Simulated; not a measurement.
All numbers below come from DFT PBE, scalar-relativistic, plane waves, PAW. Cutoff 420 eV, Γ-centred meshes of about 0.25 Å⁻¹ or finer for metals and 0.3 Å⁻¹ for insulators (2π included), Gaussian smearing. No spin polarisation.

These are static total energies at zero pressure.

Two forms of SnBi2O4 were relaxed alike.

A.

```yaml
crystal:
  lattice:
    - [6.72370, 0.00000, 0.00000]
    - [0.00000, 9.87459, 0.00000]
    - [0.00000, 0.00000, 3.26742]
  atoms:
    - { symbol: Sn, position: [0.50000, 0.50000, 0.00000] }
    - { symbol: Sn, position: [0.00000, 0.00000, 0.00000] }
    - { symbol: Bi, position: [0.49764, 0.16905, 0.50000] }
    - { symbol: Bi, position: [0.50236, 0.83095, 0.50000] }
    - { symbol: Bi, position: [0.00236, 0.66905, 0.50000] }
    - { symbol: Bi, position: [0.99764, 0.33095, 0.50000] }
    - { symbol: O, position: [0.67182, 0.67617, 0.00000] }
    - { symbol: O, position: [0.32818, 0.32383, 0.00000] }
    - { symbol: O, position: [0.66185, 0.41228, 0.50000] }
    - { symbol: O, position: [0.33815, 0.58772, 0.50000] }
    - { symbol: O, position: [0.17182, 0.82383, 0.00000] }
    - { symbol: O, position: [0.82818, 0.17617, 0.00000] }
    - { symbol: O, position: [0.83815, 0.91228, 0.50000] }
    - { symbol: O, position: [0.16185, 0.08772, 0.50000] }
```

B.

```yaml
crystal:
  lattice:
    - [0.00000, 5.05548, 5.05548]
    - [5.05548, 0.00000, 5.05548]
    - [5.05548, 5.05548, 0.00000]
  atoms:
    - { symbol: Sn, position: [0.50000, 0.50000, 0.50000] }
    - { symbol: Sn, position: [0.75000, 0.75000, 0.75000] }
    - { symbol: Bi, position: [0.12500, 0.12500, 0.12500] }
    - { symbol: Bi, position: [0.62500, 0.12500, 0.12500] }
    - { symbol: Bi, position: [0.12500, 0.62500, 0.12500] }
    - { symbol: Bi, position: [0.12500, 0.12500, 0.62500] }
    - { symbol: O, position: [0.90201, 0.36600, 0.36600] }
    - { symbol: O, position: [0.36600, 0.36600, 0.36600] }
    - { symbol: O, position: [0.36600, 0.36600, 0.90201] }
    - { symbol: O, position: [0.36600, 0.90201, 0.36600] }
    - { symbol: O, position: [0.88400, 0.34799, 0.88400] }
    - { symbol: O, position: [0.88400, 0.88400, 0.88400] }
    - { symbol: O, position: [0.88400, 0.88400, 0.34799] }
    - { symbol: O, position: [0.34799, 0.88400, 0.88400] }
```

Question: Which is lower in energy, and by how much?

Answer: A is lower, by 11 meV/atom. A has space group Pbam (No. 55), 15.5 Å³/atom and no gap on its mesh; B has the spinel type, space group Fd-3m (No. 227), 18.5 Å³/atom and a gap of 0.46 eV. Counting O atoms around Bi and Sn (those within 1.25 times the shortest such distance or 1.15 times the sum of covalent radii), A has Sn 6, Bi 6 and B has Sn 4, Bi 6. The denser one is the lower, and pressure would at first widen the difference. In A, Sn has 6 O at 2.09–2.15 Å; Bi is surrounded by 6 O at 2.40–2.76 Å; around O on its first site lie 1 Sn at 2.09 Å, 2 Bi at 2.51 Å and 2 Bi at 2.76 Å; 1 more site not described. In B, around Sn lie 4 O at 2.35 Å; around Bi lie 6 O at 2.44 Å; around O lie 1 Sn at 2.35 Å and 3 Bi at 2.44 Å. Both come from trial cells of a structure search.

For metals, differences of a few meV/atom aren't resolved. These runs have no spin–orbit coupling, which can matter for Bi. Kohn–Sham gaps at this level usually fall short of measured ones. The missing spin–orbit coupling can work the other way here. The zero gap of Pbam may come from the functional, which often closes small gaps. Cells relaxed within their symmetry can be saddle points.

Run times: of two of the runs behind this (PBE cell relaxation; inputs of 14 atoms), the shorter took 3.6 min of wall time and the longer 34 min, on one thread of Intel Xeon at 2.5 GHz (Skylake/Cascade Lake). Launch command: `dft run input.yaml --threads 1 --pin off --max-ram 2560MiB --backend cpu --events-out ev --progress --plain --runs-dir out`. The hosts were shared with other jobs. The program was a development build.
